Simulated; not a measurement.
Computed with an electronic-structure code, DFT PBE, scalar-relativistic, plane waves, PAW. All cells share a 420 eV cutoff and Γ-centred k meshes spaced at most about 0.3 Å⁻¹ (about 0.25 or finer for metals, 2π included). Spin is collinear.

Each guess is relaxed in cell and atoms at zero pressure, on a coarse mesh first where it starts far from rest and then on a converged one. The steps can't lower the symmetry of the start, but it can rise. Energies are static (0 K, no zero-point motion).

Two unrelaxed guesses for CoGe₃Pd:

A. (collinear spin from parallel moments)

Space group P4/mmm (No. 123). a = 4.656 Å, b = 4.656 Å, c = 4.228 Å, α = 90.00°, β = 90.00°, γ = 90.00°
```tsv
atom	site	symmetry	x	y	z
Co	1b	4/mmm	0.0000	0.0000	0.5000
Ge	2f	mmm.	0.0000	0.5000	0.0000
Ge	1d	4/mmm	0.5000	0.5000	0.5000
Pd	1a	4/mmm	0.0000	0.0000	0.0000
```

B. (collinear spin from parallel moments)

Space group Pm-3m (No. 221). a = 4.556 Å, b = 4.556 Å, c = 4.556 Å, α = 90.00°, β = 90.00°, γ = 90.00°
| atom | site | symmetry | x | y | z |
| --- | --- | --- | --- | --- | --- |
| Co | 1b | m-3m | 0.5000 | 0.5000 | 0.5000 |
| Ge | 3d | 4/mm.m | 0.5000 | 0.0000 | 0.0000 |
| Pd | 1a | m-3m | 0.0000 | 0.0000 | 0.0000 |

Problem. Where do they end, and which end is lower?

Solution. A ends lower, by 118 meV/atom. A: P4/mmm at 18.3 Å³/atom → P4/mmm at 21.3 Å³/atom; B: Pm-3m at 18.9 Å³/atom → Pm-3m (antiperovskite type) at 22.4 Å³/atom. Counting Ge atoms around Co and Pd (those within 1.25 times the shortest such distance or 1.15 times the sum of covalent radii; the shortest distance is added where it is long for a bond), the end of A has Co 12 from 3.3 Å, Pd 4 and the end of B has Co 12 from 3.4 Å, Pd 6. End of A. Conventional cell: a = 4.712 Å, c = 4.806 Å. Ge on a site of symmetry mmm has 2 Pd at 2.36 Å, 8 Ge at 3.33–3.37 Å and 4 Co at 3.37 Å; Co has 2 Pd at 2.40 Å and 12 Ge at 3.33–3.37 Å; around Pd lie 4 Ge at 2.36 Å and 2 Co at 2.40 Å; 1 more site not described. End of B. Conventional cell: a = 4.818 Å. Ge is surrounded by 2 Pd at 2.41 Å, 4 Co at 3.41 Å and 8 Ge at 3.41 Å; Co is surrounded by 12 Ge at 3.41 Å; Pd has 6 Ge at 2.41 Å.

Ends held by symmetry can be saddle points. Neither end is the lowest form computed: that has the antiperovskite type, space group Pm-3m (No. 221) and lies 0.49 eV/atom below the better end. Even the lowest of the cells shown lies +0.70 eV/atom against the elements. Another magnetic order may lie lower. Some structure types and database cells were kept out of the candidates from the start, so a known form may be missing.
